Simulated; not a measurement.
A crystal relaxed with r2SCAN in a plane-wave code has space group P-4m2 (No. 115) and a = 3.552 Å, c = 10.624 Å.

```json
{"atom": "B", "site": "2e", "x": "0.0000", "y": "0.0000", "z": "0.7795"}
{"atom": "As", "site": "2g", "x": "0.0000", "y": "0.5000", "z": "0.8900"}
{"atom": "B", "site": "1b", "x": "0.5000", "y": "0.5000", "z": "0.0000"}
{"atom": "As", "site": "2g", "x": "0.0000", "y": "0.5000", "z": "0.3275"}
{"atom": "Xx", "site": "1c", "x": "0.5000", "y": "0.5000", "z": "0.5000"}
```

r2SCAN gives an indirect gap of 0.26 eV, from Γ to Z; the least direct gap is 0.30 eV at Γ. HSE06 gives an indirect gap of 0.68 eV, from Γ to Z; the least direct gap is 0.72 eV at Γ. With PBE the valence top lies at Γ and the conduction bottom at Z, 0.03 eV higher; the smallest vertical gap, at Γ, is 0.08 eV. (With 0.02 eV of smearing so small a gap leaves both edges partly filled, and it could close between the points sampled.) Meshes: r2SCAN 8×8×4, HSE06 4×4×2, PBE 8×8×4.

**Question.** Which element is Xx?
A. Ga
B. Tl
C. Al
D. In

**Answer.** D. Xx is In: InB3As4 as one 8-atom ordering (P-4m2) on the zincblende lattice. Around B lie 4 As at 2.11–2.13 Å; around As lie 4 B at 2.13 Å; around B lie 4 As at 2.13 Å; around As lie 2 B at 2.11 Å and 2 In at 2.55 Å; around In lie 4 As at 2.55 Å.

These are computed values for a spin-unpolarised cell that may be hypothetical; none is a measurement.

Spin-orbit coupling is left out, which matters wherever the heavy atoms make up the band edges.

The meshes of the hybrids are coarse, so their gaps aren't converged to the digits shown.

Wall-clock times with 8 atoms in the input: PBE band structure, 19 s; r2SCAN single point, 24 s; PBE relaxation, 31 s; r2SCAN relaxation, 54 s; HSE06 single point, 89 s. They ran on 4 threads of Arm Neoverse V1. Launch command: `dft run input.yaml --threads 4 --pin off --max-ram 6451MiB --backend cpu --events-out ev --progress --plain --runs-dir out`. This isn't a like-for-like benchmark. The hosts were shared, and the program was a development build.
